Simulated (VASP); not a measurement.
**SiC: single point with PBE**

The system is SiC, a slab with vacuum.

```xyz
8
Lattice="0.0000 6.2573 0.0000 -5.4190 -3.1286 0.0000 0.0000 0.0000 21.0800" Properties=species:S:1:pos:R:3 pbc="T T T"
Si   -1.8063    0.0000   13.6243
Si   -4.5110   -1.5674   13.6242
Si   -1.8048    3.1258   13.6406
Si   -4.5160    1.5587   13.6244
C    -0.8975    1.5639   13.6469
C    -3.6111   -0.0029   13.6350
C    -0.9059    4.6925   13.6472
C    -3.6110    3.1209   13.6470
```

The cell was built by a generator and needn't be a form met in nature.

```
Program             : VASP 6.6.1
Task                : single point
Functional          : PBE
Potentials or basis : VASP PAW PBE potentials, release 64 (Si, C)
Cutoff              : 520 eV
k mesh              : 6 × 6 × 1
Occupations         : gaussian, width 0.04 eV
Spin                : no spin polarisation
```

```yaml
Largest_force: 0.138 eV/Å
Band_gap_on_the_k_mesh: 2.45 eV
```

Forces in eV/Å, atoms in the order of the input:
```
Si   0.066  0.031  0.116
Si  -0.006 -0.073  0.117
Si   0.000  0.000  0.012
Si  -0.060  0.042  0.116
C   -0.062 -0.048 -0.093
C    0.000  0.000 -0.082
C    0.073 -0.030 -0.093
C   -0.011  0.078 -0.093
```

Levels at points of the mesh, in eV from the valence-band top:
| k point | band 12 | band 13 | band 14 | band 15 | band 16 | band 17 | band 18 | band 19 | band 20 | band 21 |
| --- | --- | --- | --- | --- | --- | --- | --- | --- | --- | --- |
| (0.00, 0.00, 0.00) | -1.38 | -1.38 | -0.70 | -0.68 | -0.68 | 2.47 | 2.47 | 2.48 | 3.01 | 3.66 |
| (0.50, 0.00, 0.00) | -2.65 | -2.24 | -2.22 | -0.88 | -0.87 | 3.28 | 3.30 | 4.03 | 4.04 | 5.34 |
| (0.00, 0.50, 0.00) | -2.65 | -2.24 | -2.22 | -0.88 | -0.87 | 3.28 | 3.30 | 4.03 | 4.04 | 5.34 |
| (0.50, 0.50, 0.00) | -2.65 | -2.24 | -2.22 | -0.88 | -0.87 | 3.28 | 3.30 | 4.03 | 4.04 | 5.34 |

Wall time 9.4 min on 1 thread of Intel(R) Xeon(R) 6975P-C (Granite Rapids), with other jobs on the host, peak memory 0.92 GiB.

A hybrid or GW would open this gap; PBE tends to underestimate it.
